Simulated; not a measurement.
The calculation used DFT PBE, scalar-relativistic, plane waves, PAW. Cutoff 420 eV, Γ-centred meshes of about 0.25 Å⁻¹ or finer for metals and 0.3 Å⁻¹ for insulators (2π included), Gaussian smearing. No spin polarisation.

These are static total energies at zero pressure.

Compare these two cells of Rb2PbS2, each relaxed at this level.

A.

```
Rb Pb S
1.0
    -2.11687    4.06268    5.08063
     2.11687   -4.06268    5.08063
     2.11687    4.06268   -5.08063
Rb Pb S
2 1 2
Direct
  0.32725 0.82725 0.50000
  0.67275 0.17275 0.50000
  0.00000 0.00000 0.00000
  0.75528 0.50000 0.25527
  0.24472 0.50000 0.74472
```

B.

```
Rb Pb S
1.0
     2.34286    1.35265   10.20392
    -2.34286    1.35265   10.20392
     0.00000   -2.70531   10.20392
Rb Pb S
2 1 2
Direct
  0.23211 0.23211 0.23211
  0.76789 0.76789 0.76789
  0.00000 0.00000 0.00000
  0.38538 0.38538 0.38538
  0.61462 0.61462 0.61462
```

Task: Which would you expect to be lower, and how large is the difference?

Result: A is lower, by 21 meV/atom. A has space group Immm (No. 71), 35.0 Å³/atom and a gap of 0.14 eV on its mesh; B has space group R-3m (No. 166), 38.8 Å³/atom and a gap of 0.80 eV. Counting S atoms around Pb and Rb (those within 1.25 times the shortest such distance or 1.15 times the sum of covalent radii; a plus sign parts nearer from farther groups; the shortest distance is added where it is long for a bond), A has Rb 4+2, Pb 4 and B has Rb 3, Pb 6 from 3.1 Å. The denser one is the lower, and pressure would at first widen the difference. In A, around Rb lie 4 S at 3.44 Å, 1 Rb at 3.51 Å, 2 S at 3.87 Å and 2 Pb at 3.94 Å; around Pb lie 4 S at 2.90 Å and 4 Rb at 3.94 Å; S has 2 Pb at 2.90 Å, 4 Rb at 3.44 Å and 2 Rb at 3.87 Å. In B, Rb has 3 S at 3.10 Å; around Pb lie 6 S at 3.14 Å; S has 3 Rb at 3.10 Å and 3 Pb at 3.14 Å. Both come from trial cells of a structure search, whose lowest cell (P1, 37.6 Å³/atom) lies 141 meV/atom below the lower of the two.

These runs have no spin–orbit coupling, which can matter for Pb. Kohn–Sham gaps at this level usually fall short of measured ones. The missing spin–orbit coupling can work the other way here. Small gaps are read on the mesh alone, and bands can cross between its points. Cells relaxed within their symmetry can be saddle points. Some candidate types were left out of the draw beforehand, so a known form may be missing.

Cost: 3 of the runs behind this (PBE cell relaxation; inputs of 5 atoms) needed 26 s to 3.4 min of wall time each, on one thread of Arm Neoverse V1. Launch command: `dft run input.yaml --threads 1 --pin off --max-ram 2560MiB --backend cpu --events-out ev --progress --plain --runs-dir out`. The hosts were shared with other jobs. The program was a development build.
